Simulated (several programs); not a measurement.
**What each method gives for GeClBr (Janus 1T monolayer)**

GeClBr as a Janus 1T monolayer, relaxed with r2SCAN in the unnamed code, was computed with several methods. In-plane lattice: a = 3.962 Å, b = 3.962 Å, γ = 120.0°; thickness between the outer nuclei 3.07 Å. Around Ge lie 3 Cl at 2.70 Å and 3 Br at 2.82 Å; around Cl lie 3 Ge at 2.70 Å; around Br lie 3 Ge at 2.82 Å. All values are calculated for a non-magnetic cell, which may be hypothetical.

```
Ge Cl Br
1.0
     3.96220    0.00000    0.00000
    -1.98110    3.43136    0.00000
     0.00000    0.00000   29.27131
Ge Cl Br
1 1 1
Direct
  0.00000 0.00000 0.30989
  0.33333 0.66667 0.35869
  0.66667 0.33333 0.25383
```
Periodic in the plane only; c spans the vacuum.

Gaps and times are for a single point on this cell. Times are rough, from shared hosts (Arm Neoverse V1; Intel Xeon Platinum 8259CL CPU @ 2.50GHz), and each method has its own mesh and cell size. PM6 (MOPAC), PM7 (MOPAC), GFN1-xTB (tblite), GFN2-xTB (tblite) treat a cluster of cells at its zone centre, which samples few k points: where these miss a band edge, the gap comes out too large for that reason alone. Gaps from k meshes are read at a limited set of points (mesh, symmetry points, PBE's band edges), so each method's own least gap may be somewhat smaller. xTB and the PM methods were fitted mostly to molecules, and can miss a solid's gap by electronvolts. Minimal bases can be far off for gaps. Times of the plane-wave rungs are withheld (a dash), since they come from other jobs, hosts and meshes; the meshes of hybrids and Hartree-Fock don't converge their gaps to the digits shown. GLLB-SC's gap includes the derivative discontinuity. d marks a direct gap, i an indirect one (no mark: not told apart), a dash a value that wasn't computed or didn't pass its checks.

| method | kind | gap (eV) | atoms computed | processor time |
| --- | --- | --- | --- | --- |
| GFN1-xTB (tblite) | tight binding | 2.14 | cluster | – |
| GFN2-xTB (tblite) | tight binding | 4.51 | cluster | – |
| PM7 (MOPAC) | semi-empirical | 8.11 | cluster | – |
| PM6 (MOPAC) | semi-empirical | 7.06 | cluster | – |
| PBE/single zeta (GPAW) | small basis | 2.33 i | 3 | – |
| light PBE (260 eV, its own mesh) | light plane-wave | 2.55 i | 3 | 4.6 s |
| PBE | semilocal | 2.54 i | 3 | – |
| LDA | semilocal | 2.39 i | 3 | – |
| GLLB-SC (GPAW) | model potential | 4.24 | 3 | – |
| r2SCAN | semilocal | 2.86 i | 3 | – |
| PBE+SOC | semilocal | 2.46 i | 3 | – |
| HSE06 | hybrid | 3.40 i | 3 | – |
| PBE0 | hybrid | 4.10 i | 3 | – |
| r2SCAN0 | hybrid | 4.30 i | 3 | – |
| LC-ωPBE | hybrid | 8.17 i | 3 | – |

Against HSE06 (3.40 eV) the nearest gap at the points sampled is that of r2SCAN (-0.53 eV) and the farthest that of LC-ωPBE (+4.77 eV). HSE06 is only a yardstick of convenience, and nearness to it can be luck.

Only the rows marked +SOC include spin-orbit coupling.
